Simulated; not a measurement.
## Polymorphs of Si3P2

Theory: DFT PBE, scalar-relativistic, plane waves, PAW. All cells share a 420 eV cutoff and Γ-centred k meshes spaced at most about 0.3 Å⁻¹ (about 0.25 or finer for metals, 2π included). No spin polarisation.

The zero of energy is the elements' standard structures at the same level; no fitted shifts are applied. The references include black phosphorus.

Temperature and zero-point effects are left out. Only the structures computed here compete, so a lower one can exist. The reference form of P is held partly by dispersion forces, which this level lacks.

Invented guesses were relaxed alike, and ends that match in structure were merged. ΔE counts from the first row. Coordination counts P atoms around Si (those within 1.25 times the shortest such distance or 1.15 times the sum of covalent radii; a plus sign parts nearer from farther groups; the shortest distance is added where it is long for a bond; a slash parts the counts of unlike sites). The ends were matched against large subsets of the Crystallography Open Database and the Materials Project, so a missing match doesn't prove that a structure is unreported.

| # | reached from | type and space group | atoms | Å³/atom | coordination | ΔE (meV/atom) | gap on mesh (eV) | in databases |
| --- | --- | --- | --- | --- | --- | --- | --- | --- |
| 1 | P2Rh3 type (P-4m2) | P-4m2 (No. 115) | 5 | 15.9 | Si 4 from 2.8 Å/5 | 0 | 0.00 | no match |
| 2 | random cell | I4/mmm (No. 139) | 5 | 16.0 | Si 4/8 from 3.0 Å | 18 | 0.00 | no match |
| 3 | Mg3As2 type (P-3m1) | P-3m1 (No. 164) | 5 | 16.0 | Si 5/6 from 2.8 Å | 54 | 0.00 | no match |
| 4 | Tl2F3 type (Pm-3m) distorted into a subgroup, changed on relaxing | P4mm (No. 99) | 5 | 18.9 | Si 1+1/4 | 91 | 0.00 | no match |
| 5 | random cell | P6/mmm (No. 191) | 5 | 27.6 | Si 2 | 172 | 0.00 | no match |
| 6 | random cell | P-6m2 (No. 187) | 5 | 19.1 | Si 3 | 234 | 0.00 | no match |
| 7 | Zr3Cd2 type (Pmmm), changed on relaxing | P4/mmm (No. 123) | 5 | 20.7 | Si 2/4+8 from 3.4 Å | 463 | 0.00 | no match |

The lowest: Space group P-4m2 (No. 115), tetragonal, a = 3.456 Å, c = 6.665 Å. Around Si on a site of symmetry -4m2 lie 4 Si at 2.61 Å and 4 P at 2.79 Å; Si on a site of symmetry 2mm has 5 P at 2.45–2.51 Å and 2 Si at 2.61 Å; around P lie 5 Si at 2.45–2.51 Å and 2 Si at 2.79 Å. Its energy over the elements is +0.30 eV/atom. A positive value: parting into the elements would lower its energy. An observed structure of this formula, if there is one, may be missing.

```
Si P
1.0
     3.45577    0.00000    0.00000
     0.00000    3.45577    0.00000
     0.00000    0.00000    6.66507
Si P
3 2
Cartesian
  0.0000 0.0000 0.0000
  1.7279 0.0000 4.7024
  0.0000 1.7279 1.9627
  1.7279 0.0000 2.1881
  0.0000 1.7279 4.4770
```

The second: Space group I4/mmm (No. 139), tetragonal, a = 4.571 Å, c = 7.682 Å. Si on a site of symmetry 4/mmm has 2 Si at 2.67 Å and 8 P at 2.99 Å; around Si on a site of symmetry 4mm lie 1 Si at 2.35 Å, 4 P at 2.40 Å and 1 Si at 2.67 Å; around P lie 4 Si at 2.40 Å and 4 Si at 2.99 Å. Counting P atoms around Si, the first has Si 4 from 2.8 Å/5 and the second has Si 4/8 from 3.0 Å. The second holds Si–Si pairs (shortest 2.35 Å); in the first the shortest Si–Si distance is 2.61 Å, near bonding range too. Cells relaxed within their symmetry can be saddle points.

```
Si P
1.0
    -2.28529    2.28529    3.84100
     2.28529   -2.28529    3.84100
     2.28529    2.28529   -3.84100
Si P
3 2
Direct
  0.00000 0.00000 0.00000
  0.34697 0.34697 0.00000
  0.65303 0.65303 0.00000
  0.75000 0.25000 0.50000
  0.25000 0.75000 0.50000
```

Some structure types and database cells were kept out of the candidates from the start, so a known form may be missing.
